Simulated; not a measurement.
The following input was run with an electronic-structure code.

```yaml
crystal:
  lattice:
    - [4.4431004853, 0.0, 0.0]
    - [-2.2215502426, 3.8478378919, 0.0]
    - [0.0, 0.0, 32.0]
  atoms:
    - { symbol: Si, position: [0.3333333333, 0.6666666667, 0.5106664678] }
    - { symbol: Sn, position: [0.6666666667, 0.3333333333, 0.4897628212] }
    - { symbol: F, position: [0.3333333333, 0.6666666667, 0.5618428394] }
    - { symbol: F, position: [0.6666666667, 0.3333333333, 0.4289778715] }
  periodic: [true, true, false]
basis:
  ecutwfc: 420
kpoints:
  mp_grid: { grid: [9, 9, 1] }
  band_path:
    path:
      - [0, 0, 0]
      - [0.5, 0, 0]
      - [0.333333333333, 0.333333333333, 0]
      - [0, 0, 0]
    npoints: 8
hamiltonian:
  xc: pbe
  dispersion: d3bj
scf:
  occupations: { method: gaussian, width: 0.02 }
output:
  forces: true
  stress: true
  eigenvalues: true
efield:
  axis: 3
  amplitude: -0.2
```

It can be run as
```bash
dft run input.yaml --threads 1 --pin off --backend cpu --events-out ev --progress --plain --runs-dir out  # memory cap (--max-ram) not shown
```

Method: DFT PBE+D3(BJ), scalar-relativistic, plane waves, PAW.

From the run's log, abridged (final results; tables in files aren't shown):

```
SCF 1 converged in 10 iterations: F = -8277.277671 eV  dr2 = 7.68e-9
efield: sawtooth ramp at fractional position 0.7767 (kept from the solve that this one continues, or follows in the run), width 0.4375; the density the first Hamiltonian is built on has a dipole p = 0.097 e·Å; `efield.dipole_correction` is off, so that where the cell repeats along the axis the dipole's images put a field D = 3.22e-2 V/Å through it; the planar-averaged density in the ramp window peaks in size at 1.6e-6 e/Å³
SCF converged after 10 iterations
Free energy (F): -8277.277671 eV
Harris-Foulkes:  -8277.277671 eV  (|F-HF|=3.50e-9)
Internal energy: -8277.277671 eV  (E = F + TS)
E sigma→0 (E₀):  -8277.277671 eV
Fermi energy:    -6.466356 eV
Dipole field:    D = 0.032168 V/Å  (p = 0.097256 e·Å, saw-weighted)
Work function:   not extracted (applied field tilts the vacuum); planar V_es + V_field profile in the machine report
Levels:          The Fermi level and band energies are counted from a zero that moves with the ramp; work functions are not
--- Per-component energies (eV) ---
  E_band       = -601.035449
  E_kinetic    = 638.640635
  E_local      = -37075.402571  (includes V_loc(G=0)·N_el)
  E_nonlocal   = 140.433411
  E_hartree    = 18266.793227
  E_xc         = -594.655443
  E_vxc        = -343.927198  (∫ρ·V_xc dr)
  E_paw        = -5052.873758  (= ΣΔE_a)
  E_vpaw       = -494.505738  (= ΣTr[D̂ρ^β])
  E_aug_tail   = 0.004114  (compensation charges beyond the density's cutoff)
  E_efield     = 0.019451  (sawtooth field / dipole correction)
  E_vefield    = 0.134914  (∫n·V_field dr)
  E_ewald      = 15400.103809
  E_disp       = -0.340545  (pairwise vdW)
  E_smearing   =  0.000000  (= −TS)
--- Forces (eV/Å), atoms counted from 1 ---
  atom   1  Si     0.00000000     0.00000000    -0.11214074
  atom   2  Sn     0.00000000     0.00000000    -0.12916719
  atom   3  F      0.00000000     0.00000000     0.12977422
  atom   4  F      0.00000000     0.00000000     0.11148156
--- 2D stress c σ (N/m, compression-positive) ---
       -0.007750       0.000000       0.000000
        0.000000      -0.007750       0.000000
        0.000000       0.000000       0.000000
  P = ½ c Tr σ = -0.0078 N/m
--- Band table (eV; the first three rows and the last of 12) ---
  k-point 0: bands = ["-31.4284", "-29.4250", "-27.6703", "-27.6703", "-27.6437", "-27.6437", "-26.9795", "-16.2699", "-13.6182", "-12.2447", "-12.2447", "-10.7943", "-9.7248", "-9.7248", "-6.6655", "-6.6655", "-6.2679", "-4.7948", "-3.1214", "-3.1214"]
  k-point 1: bands = ["-31.4279", "-29.4247", "-27.6706", "-27.6691", "-27.6440", "-27.6434", "-26.9779", "-16.1856", "-13.6278", "-12.2637", "-12.2534", "-10.8175", "-9.7638", "-9.7362", "-7.7419", "-6.8437", "-5.5067", "-4.4780", "-3.0967", "-2.7229"]
  k-point 2: bands = ["-31.4266", "-29.4238", "-27.6715", "-27.6665", "-27.6448", "-27.6426", "-26.9738", "-15.9448", "-13.6657", "-12.3072", "-12.2755", "-10.9389", "-9.8842", "-9.7662", "-8.7936", "-7.1950", "-5.0664", "-4.2987", "-2.2564", "-1.7293"]
  k-point 11: bands = ["-31.4236", "-29.4218", "-27.6707", "-27.6638", "-27.6436", "-27.6430", "-26.9641", "-15.0396", "-13.9450", "-12.4695", "-12.1350", "-11.8278", "-10.1111", "-10.0628", "-9.5717", "-8.6275", "-2.6719", "-2.6263", "-1.9994", "-0.7115"]
```

The calculation finished and met its thresholds.

The PBE+D3(BJ) single point behind this (4 atoms in its input) took 38 s on one thread (processor not recorded). The program was a development build.
